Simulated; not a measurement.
Eu vacancy in EuSi2, calculated

Computed with a plane-wave PAW code (scalar-relativistic, PAW set soft_2): PBEsol, collinear spin, 420 eV cutoff, k-mesh 3×3×3.

The relaxed host crystal (no gap at this level of theory):

```
CELL_PARAMETERS angstrom
4.05592 0.00000 0.00000
-2.02796 3.51253 0.00000
0.00000 0.00000 4.08089
ATOMIC_POSITIONS crystal
Eu 0.00000 0.00000 0.00000
Si 0.33333 0.66667 0.50000
Si 0.66667 0.33333 0.50000
```

Supercell of 24 atoms, rows of the matrix [[2,2,0],[0,-2,0],[0,0,-2]] times the cell vectors; Eu vacancy at (0.000, 0.000, 0.000) in fractions of the cell above. Atoms are relaxed at the host's cell, from a start shaken by 0.03 Å near the defect. The cell loses 1 of its 8 Eu, so this is a heavily defective crystal.

Task: How does the lattice relax around the defect?

Result: Distances from the empty Eu site (Å), by shell of the perfect crystal:

```
shell  perfect crystal    relaxed, charge 0
12 Si             3.11  3.06 (3.05 to 3.07)
```

```
charge  moment of the cell (μB)  gap of the cell on the mesh (eV)
     0                    47.47                              0.00
```

At charge 0 the unpaired electrons sit on atoms with moments (μB): 7 Eu of 6.56 to 6.62.

Formation energy of the neutral defect: 3.88 eV, taking atoms from and to the elements' standard states (no corrections for gases), so it belongs to those chemical potentials alone.

Relaxed cell at charge 0:

```
EuSi2 V_Eu charge 0
1.0
     4.0559    7.0251    0.0000
     4.0559   -7.0251    0.0000
     0.0000    0.0000   -8.1618
Eu Si
7 16
Direct
  0.9995 0.5000 0.0013
  0.9995 0.9997 0.5012
  0.0000 0.0001 0.0011
  0.4996 0.5001 0.5011
  0.4997 0.4994 0.0011
  0.4996 0.9991 0.5014
  0.5002 0.0005 0.0012
  0.1663 0.3330 0.2592
  0.1663 0.3333 0.7434
  0.1661 0.8324 0.2609
  0.1660 0.8327 0.7443
  0.6667 0.3334 0.2607
  0.6673 0.3337 0.7427
  0.6665 0.8330 0.2465
  0.6664 0.8331 0.7567
  0.3326 0.6661 0.2583
  0.3325 0.6662 0.7434
  0.3330 0.1661 0.2462
  0.3333 0.1667 0.7547
  0.8334 0.6662 0.2585
  0.8332 0.6665 0.7418
  0.8333 0.1669 0.2593
  0.8333 0.1668 0.7430
```

Caveats: 4f shell without a U, which puts 4f levels too near the Fermi level; open f or d shells may hold a state above the lowest; small supercell, so energies and levels can be off by tenths of an eV; one random start near the defect, so other minima are possible.

Wall time of the runs, where recorded: PBEsol cell relaxation (3 atoms), 4.2 s; PBEsol single point (24 atoms), 7.1 s; PBEsol relaxation (23 atoms), 87 s. They ran on 8 threads of AMD EPYC 9R45 (Zen 5). Launch command: `dft run input.yaml --threads 8 --pin off --max-ram 14336MiB --backend cpu --events-out ev --progress --plain --runs-dir out`. This isn't a like-for-like benchmark. The machines were shared with other jobs. The program was a development build.
